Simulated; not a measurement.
# AlCrO₃: stable or not

The cell was found from a structure generator's guess, not taken from experiment.

Method: DFT PBE, scalar-relativistic, plane waves, PAW. The final run on the 10-atom cell used 420 eV, a Γ-centred 6×6×6 mesh, 0.02 eV smearing and collinear spin.

```cif
data_structure
_symmetry_space_group_name_H-M 'P 1'
_symmetry_Int_Tables_number 1
_cell_length_a 5.3245
_cell_length_b 5.3245
_cell_length_c 5.3245
_cell_angle_alpha 54.440
_cell_angle_beta 54.440
_cell_angle_gamma 54.440
_cell_volume 92.90
loop_
_atom_site_label
_atom_site_type_symbol
_atom_site_fract_x
_atom_site_fract_y
_atom_site_fract_z
_atom_site_occupancy
Al1 Al 0.64920 0.64920 0.64920 1
Al2 Al 0.35080 0.35080 0.35080 1
Cr1 Cr 0.84661 0.84661 0.84661 1
Cr2 Cr 0.15339 0.15339 0.15339 1
O1 O 0.05759 0.44441 0.73803 1
O2 O 0.73803 0.05759 0.44441 1
O3 O 0.44441 0.73803 0.05759 1
O4 O 0.94241 0.55559 0.26197 1
O5 O 0.26197 0.94241 0.55559 1
O6 O 0.55559 0.26197 0.94241 1
```

Formation energies are uncorrected and refer to the elements' standard structures at the same level (O₂ as a molecule).

Problem. These tests were run: energy against the elements; random kick, then relaxation without symmetry; phonons on a 2×2×2 q mesh. What do they show?

Solution.

| test | result |
| --- | --- |
| energy against the elements | −2.452 eV/atom |
| random kick, then relaxation without symmetry | returns |
| phonons on a 2×2×2 q mesh | no imaginary mode on the mesh |

It fails none of these tests. Whether a mixture of other phases lies lower isn't tested here.

No Hubbard U is applied to the 3d shell of Cr. Another magnetic order may lie lower. The kick test ran on a coarse mesh. The run for the phonons used a 6×6×6 k mesh. The cell carries site moments Cr -2.3, 2.3 μB.

Wall times, where recorded: PBE single point (10 atoms), 21 s; PBE cell relaxation (2 runs, 10 atoms), 47 s to 2.9 min each; PBE phonon run, 55 min. They ran on 4 threads of Intel Xeon at 2.7 GHz. Launch command: `dft run input.yaml --threads 4 --pin off --max-ram 8192MiB --backend cpu --events-out ev --progress --plain --runs-dir out`. The times give a sense of scale, and aren't a controlled comparison. The hosts were shared, so the times are rough. The program was a development build.
